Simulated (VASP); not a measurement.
# AlFe: Mössbauer parameters

AlFe, Pm-3m (no. 221), 2 atoms in the cell. LDA, Moessbauer parameters; PAW potentials Fe, Al (LDA set).

## Input

INCAR:
```
ALGO = Normal
EDIFF = 1E-7
ENCUT = 400
GGA = CA
ISMEAR = 1
ISPIN = 2
KPAR = 2
LASPH = T
LCHARG = F
LEFG = T
LHYPERFINE = T
LMAXMIX = 4
LORBIT = 11
LREAL = F
LWAVE = F
MAGMOM = 3 0
NELM = 120
NGYROMAG = 1.3789 11.1031
PREC = Accurate
QUAD_EFG = 160 146.6
SIGMA = 0.1
```

KPOINTS:
```
k-points
0
Gamma
  15 15 15
```

POSCAR:
```
AlFe
1.0
    2.9100000000      0.0000000000      0.0000000000
    0.0000000000      2.9100000000      0.0000000000
    0.0000000000      0.0000000000      2.9100000000
Fe Al
1 1
Direct
    0.5000000000      0.5000000000      0.5000000000
    0.0000000000      0.0000000000      0.0000000000
```

Commands:
```
cat potpaw_LDA.64/Fe/POTCAR potpaw_LDA.64/Al/POTCAR > POTCAR
mpirun -np 2 vasp_std > vasp.out
```

## Result

Resonant nuclei:

| Atoms | Quadrupole splitting (mm/s) | Contact field (T) |
|---|---|---|
| Fe1 | 0.00 | -7.1 |

Isotopes: Fe-57, excited state, Al-27.

Limits: The run is of a ferromagnetic state; the crystal's own order may differ; these potentials hold the 3s shell of Fe in the core; contact fields depend strongly on where it sits.

VASP 6.6.1 took 32 s on 2 cores (AMD EPYC 9R45 (Zen 5)), a shared host.
